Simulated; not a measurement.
Theory: DFT PBE, scalar-relativistic, plane waves, PAW. Settings: cutoff 420 eV, Γ-centred meshes spaced at most about 0.3 Å⁻¹ (2π included), Gaussian smearing. No spin polarisation in the final relaxations.

These are static total energies at zero pressure.

Two forms of YAl3N4 were relaxed alike.

A.

```xyz
8
Lattice="3.2681 0.0000 0.0000 0.0000 3.2681 0.0000 0.0000 0.0000 9.2410" Properties=species:S:1:pos:R:3 pbc="T T T"
Y     1.6340    1.6340    0.0000
Al    0.0000    0.0000    6.6941
Al    0.0000    0.0000    2.5469
Al    1.6340    1.6340    4.6205
N     1.6340    0.0000    7.7472
N     0.0000    1.6340    1.4938
N     1.6340    0.0000    3.5883
N     0.0000    1.6340    5.6528
```

B.

```xyz
8
Lattice="-2.2423 2.2423 4.1600 2.2423 -2.2423 4.1600 2.2423 2.2423 -4.1600" Properties=species:S:1:pos:R:3 pbc="T T T"
Y     0.0000    0.0000    4.1600
Al    0.0000    0.0000    0.0000
Al    0.0000    2.2423    2.0800
Al    2.2423    0.0000    2.0800
N     0.0000    0.0000    6.4200
N     0.0000    0.0000    1.9000
N     0.0000    2.2423    0.0000
N     2.2423    0.0000    0.0000
```

Question: Which form is favoured at zero pressure, and by what margin per atom?

Answer: A is lower, by 218 meV/atom. A has Y and Al ordered on zinc blende sites, space group P-4m2 (No. 115), 12.3 Å³/atom and a gap of 2.08 eV on its mesh; B has Y and Al ordered on rock salt sites, space group I4/mmm (No. 139), 10.5 Å³/atom and a gap of 1.83 eV. Counting N atoms around Al and Y (those within 1.25 times the shortest such distance or 1.15 times the sum of covalent radii; a plus sign parts nearer from farther groups; a slash parts the counts of unlike sites), A has Y 4, Al 4 and B has Y 6, Al 2+4/6. The lower one is the more open, so pressure narrows the difference. In A, Y is surrounded by 4 N at 2.21 Å; Al on a site of symmetry 2mm is surrounded by 4 N at 1.94 Å; around N on its first site lie 2 Al at 1.94 Å and 2 Y at 2.21 Å; 2 more sites not described. In B, Y is surrounded by 6 N at 2.24–2.26 Å and 12 Al at 3.06–3.17 Å; around Al on a site of symmetry 4/mmm lie 2 N at 1.90 Å, 4 N at 2.24 Å, 8 Al at 3.06 Å and 4 Y at 3.17 Å; N on a site of symmetry 4mm is surrounded by 1 Al at 1.90 Å, 4 Al at 2.25 Å and 1 Y at 2.26 Å; 2 more sites not described. Both come from invented guesses.

Kohn–Sham gaps at this level usually fall short of measured ones. Cells relaxed within their symmetry can be saddle points.

Cost: of two of the runs behind this (PBE cell relaxation; inputs of 8 atoms), the shorter took 12 s of wall time and the longer 19 s, on one thread of AMD EPYC 9R45 (Zen 5). Launch command: `dft run input.yaml --threads 1 --pin off --max-ram 2560MiB --backend cpu --events-out ev --progress --plain --runs-dir out`. The hosts were shared, so the times are rough. The program was a development build.
